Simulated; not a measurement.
Computed with an electronic-structure code, DFT PBE, scalar-relativistic, plane waves, PAW. Settings: cutoff 420 eV, Γ-centred meshes spaced at most about 0.3 Å⁻¹, and about 0.25 Å⁻¹ or finer for metals (2π included), Gaussian smearing. No spin polarisation in the final relaxations.

These are static total energies at zero pressure. All come from trial cells, and lower structures may exist.

**Question.** Order these relaxed structures of TiSeS by energy, lowest first, with the energy over the lowest of them.
A.

```
CELL_PARAMETERS angstrom
4.02632 0.00000 0.00000
-2.01316 3.48690 0.00000
0.00000 0.00000 8.39042
ATOMIC_POSITIONS crystal
Ti 0.33333 0.66667 0.25000
Ti 0.66667 0.33333 0.75000
Se 0.00000 0.00000 0.00000
Se 0.00000 0.00000 0.50000
S 0.33333 0.66667 0.75000
S 0.66667 0.33333 0.25000
```

B.

```
CELL_PARAMETERS angstrom
3.41635 0.00000 0.00000
-1.70817 2.95864 0.00000
0.00000 0.00000 13.85039
ATOMIC_POSITIONS crystal
Ti 0.00000 0.00000 0.00000
Ti 0.66667 0.33333 0.50000
Se 0.33333 0.66667 0.61836
Se 0.33333 0.66667 0.38164
S 0.66667 0.33333 0.10765
S 0.66667 0.33333 0.89235
```

C.

```
CELL_PARAMETERS angstrom
3.44149 0.00000 0.00000
0.00000 3.44149 0.00000
0.00000 0.00000 5.04530
ATOMIC_POSITIONS crystal
Ti 0.50000 0.50000 0.00000
Se 0.50000 0.50000 0.50000
S 0.00000 0.00000 0.00000
```

**Answer.** B (0 meV/atom), C (185 meV/atom), A (461 meV/atom). Forms: B P-6m2; C P4/mmm; A P6_3/mmc. Counting S or Se atoms around Ti (for each partner element, those within 1.25 times its shortest distance or 1.15 times the sum of covalent radii, where it is the nearest in units of that sum or under 1.3; a plus sign parts groups by distance over the sum of covalent radii): B has Ti 6; C has Ti 6; A has Ti 3+6.

No dispersion correction is applied, so the spacing and binding between layers, chains or molecules are poorly described (P-6m2), and this can change margins and order among such cells. Cells relaxed within their symmetry can be saddle points. Some types were kept out of the candidates beforehand, so the set may lack a known form.

Cost: 3 of the runs behind this (PBE cell relaxation; inputs of 3 to 6 atoms) needed 2.7 to 3.6 min of wall time each, on one thread of Intel Xeon at 2.5 GHz (Skylake/Cascade Lake). Launch command: `dft run input.yaml --threads 1 --pin off --max-ram 2560MiB --backend cpu --events-out ev --progress --plain --runs-dir out`. The hosts were shared, and the program was a development build.
